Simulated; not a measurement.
Computed with DFT PBE, scalar-relativistic, plane waves, PAW. Cutoff 420 eV, Γ-centred meshes of about 0.25 Å⁻¹ or finer for metals and 0.3 Å⁻¹ for insulators (2π included), Gaussian smearing. No spin polarisation.

This relaxed Ta2SiN2 cell comes from a structure search over trial cells.

Space group P6_3/mmc (No. 194). a = 3.482 Å, b = 3.482 Å, c = 12.776 Å, α = 90.00°, β = 90.00°, γ = 120.00°
```json
{"atom": "Ta", "site": "4f", "symmetry": "3m.", "x": "0.3333", "y": "0.6667", "z": "0.8933"}
{"atom": "Si", "site": "2b", "symmetry": "-6m2", "x": "0.0000", "y": "0.0000", "z": "0.2500"}
{"atom": "N", "site": "4f", "symmetry": "3m.", "x": "0.3333", "y": "0.6667", "z": "0.0651"}
```

Q: Is it a true minimum?

A: As far as tested, yes. The phonons at Γ show no imaginary mode. (Phonon run: 12×12×4 k mesh, Gaussian smearing of 0.10 eV.) After random moves of the atoms it relaxes back. Other q points weren't tested. The optical modes at Γ run from 76 to 571 cm⁻¹. Around Ta lie 4 N at 2.08–2.20 Å and 3 Si at 2.72 Å; around Si lie 6 Ta at 2.72 Å and 6 N at 3.10 Å; around N lie 4 Ta at 2.08–2.20 Å, 3 N at 2.61 Å and 3 Si at 3.10 Å.

Spin–orbit coupling, which can matter for Ta, is left out. Phonons of metals hang on the k mesh and the smearing.

Wall time of the runs, where recorded: PBE cell relaxation (10 atoms), 6 min on one thread; PBE phonon run, 9 min on 3 threads. They ran on Intel Xeon at 2.5 GHz (Skylake/Cascade Lake). Each time covers all that its run computed. The hosts were shared, and the program was a development build.
